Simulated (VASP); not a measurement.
From an unnamed-code input to VASP: Mg₂Sn (strained antifluorite)

Unnamed-code input

```yaml
crystal:
  lattice:
    - [-0.0649667324, 3.3825672553, 3.3825672553]
    - [3.3825672553, -0.0649667324, 3.3825672553]
    - [3.3825672553, 3.3825672553, -0.0649667324]
  atoms:
    - { symbol: Sn, position: [0.0, 0.0, 0.0] }
    - { symbol: Mg, position: [0.2514336753, 0.2514336753, 0.2514336753] }
    - { symbol: Mg, position: [0.7485663247, 0.7485663247, 0.7485663247] }
kpoints:
  mp_grid: { grid: [6, 6, 6] }
  band_path:
    path:
      - [0.0, 0.0, 0.0]
      - [0.5, 0.0, 0.5]
      - [0.625, 0.25, 0.625]
      - [0.375, 0.375, 0.75]
      - [0.5, 0.5, 0.5]
      - [0.5, 0.25, 0.75]
      - [0.0, 0.5, 0.5]
    npoints: 1
hamiltonian:
  xc: r2scan
scf:
  occupations: { method: fermi_dirac, width: 0.02 }
  n_extra_bands: 4
output:
  forces: true
  stress: true
  eigenvalues: true
```

Q: Which VASP files do the same job?

A: 

INCAR

```
LWAVE = .FALSE.
LASPH = .TRUE.
NBANDS = 16
ISMEAR = -1
NELM = 120
EDIFF = 1E-7
LREAL = .FALSE.
ALGO = Normal
METAGGA = R2SCAN
LCHARG = .TRUE.
SIGMA = 0.02
NSW = 0
IBRION = -1
ISIF = 2
LELF = .TRUE.
ENCUT = 520
PREC = Accurate
```

KPOINTS

```
KPOINTS created by Atomic Simulation Environment
0
Gamma
6 6 6
0 0 0
```

KPOINTS_OPT

```
special points
7
Reciprocal
0.0000000000 0.0000000000 0.0000000000 1
0.5000000000 0.0000000000 0.5000000000 1
0.6250000000 0.2500000000 0.6250000000 1
0.3750000000 0.3750000000 0.7500000000 1
0.5000000000 0.5000000000 0.5000000000 1
0.5000000000 0.2500000000 0.7500000000 1
0.0000000000 0.5000000000 0.5000000000 1
```

POSCAR

```
Sn Mg
 1.0000000000000000
    -0.0649667324000000    3.3825672553000001    3.3825672553000001
     3.3825672553000001   -0.0649667324000000    3.3825672553000001
     3.3825672553000001    3.3825672553000001   -0.0649667324000000
 Sn  Mg
   1   2
Cartesian
 -0.0000000000000000 -0.0000000000000000 -0.0000000000000000
  1.6846478095336976  1.6846478095336976  1.6846478095336979
  5.0155199686663021  5.0155199686663021  5.0155199686663030
```

VASP ran with the recommended PBE PAW datasets (18 valence electrons in the cell). Other inputs would serve too.

```json
{"": "gap between bands v and c", "unnamed code": "-0.01 eV (bands overlap: a metal)", "VASP": "-0.03 eV (bands overlap: a metal)"}
{"": "least direct gap", "unnamed code": "1.65 eV", "VASP": "1.63 eV"}
{"": "pressure", "unnamed code": "-1.3 GPa", "VASP": "-1.5 GPa"}
```

Datasets and cutoffs are each program's own. VASP's cell holds 18 valence electrons and the unnamed code's 34. The unnamed code's stress includes a Pulay correction; VASP's doesn't.

Cost: the r2SCAN single point behind this (3 atoms in its input) took 94 s on one MPI rank of Intel Xeon Platinum 8488C. Command: `mpirun -np 1 vasp_std`. The host was shared, so the time is rough.
